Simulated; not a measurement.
Consider a crystal of AlN in space group P4_3 (No. 78), with Al on 4a; N on 4a.

All numbers below come from an electronic-structure code, DFT PBE, scalar-relativistic, plane waves, PAW. Cutoff 420 eV, Γ-centred mesh, Gaussian smearing, no spin polarisation.

Energies over the elements count from the elements' standard structures at the same level (N₂ as a molecule), with no fitted energy shifts.

Task: Which cell and coordinates does it relax to?

Result:

Space group P4_3 (No. 78). a = 5.621 Å, b = 5.621 Å, c = 2.991 Å, α = 90.00°, β = 90.00°, γ = 90.00°
| atom | site | symmetry | x | y | z |
| --- | --- | --- | --- | --- | --- |
| Al | 4a | 1 | 0.3997 | 0.8325 | 0.4108 |
| N | 4a | 1 | 0.6228 | 0.8285 | 0.8942 |

Around Al lie 4 N at 1.88–1.99 Å; N has 4 Al at 1.88–1.99 Å. Another local minimum with the same sites may exist.

Task: Where does its energy lie, and is it a metal?

Result: The energy over the elements is −0.968 eV/atom. The gap on the 4×4×8 mesh of the 8-atom cell is 2.66 eV.

The last run used Gaussian smearing of 0.02 eV. Kohn–Sham gaps at this level usually fall short of measured ones. Symmetry constrained the relaxation, so the result can be a saddle point. Another cell of the same search, in F-43m, lies 0.38 eV/atom lower, so this cell isn't the stable form at this level.

Timing: 3 of the runs behind this (PBE cell relaxation; inputs of 2 to 8 atoms) took 5 to 43 s of wall time each, on one thread of Arm Neoverse V1. Launch command: `dft run input.yaml --threads 1 --pin off --max-ram 2560MiB --backend cpu --events-out ev --progress --plain --runs-dir out`. The hosts were shared with other jobs. The program was a development build.
